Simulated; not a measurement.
AlGaN2 as one 8-atom ordering (I-42d) on the zincblende lattice, relaxed with r2SCAN in a PAW code: the symmetry is I-42d (No. 122, tetragonal); a = 4.431 Å, c = 8.871 Å in the conventional setting, 10.89 Å³ an atom. Al is surrounded by 4 N at 1.89 Å; N is surrounded by 2 Al at 1.89 Å and 2 Ga at 1.95 Å; Ga is surrounded by 4 N at 1.95 Å. The primitive cell holds 8 atoms in 87.11 Å³. Spin-unpolarised throughout. Whether this structure exists isn't addressed.

Computed values: HSE06 (6×6×6) gives a least gap of 4.23 eV, direct. r2SCAN's ε∞ is 4.80.

**What is the density?** The cell holds 2 Al, 4 N, 2 Ga: M = 2×26.982 + 4×14.007 + 2×69.723 = 249.44 u in V = 87.11 Å³. ρ = 1.66054 × M/V = 1.66054 × 249.44/87.11 = 4.755 g/cm³, for the static r2SCAN lattice.

**At what wavelength does absorption set in by HSE06, excitons left aside?** λ = 1239.84 eV nm/E: 293 nm for the least gap. That lies in the ultraviolet, so by this gap the crystal is transparent to visible light.

**What refractive index and reflectivity at normal incidence follow, below the gap and above the phonons?** n = √4.80 = 2.191; R = ((n − 1)/(n + 1))² = (1.191/3.191)² = 13.9 % a face.

For a response run the program warns that the ground state's bands aren't all converged, so ε∞ carries an extra error.

Cost: 5 timed runs behind this (inputs of 8 atoms) needed 11 s to 1.8 min of wall time each (median 61 s), on 2 threads of AMD EPYC 7R13 (Zen 3), plus one NVIDIA H100 GPU for 2 of the runs. The hosts were shared with other jobs. The program was a development build.
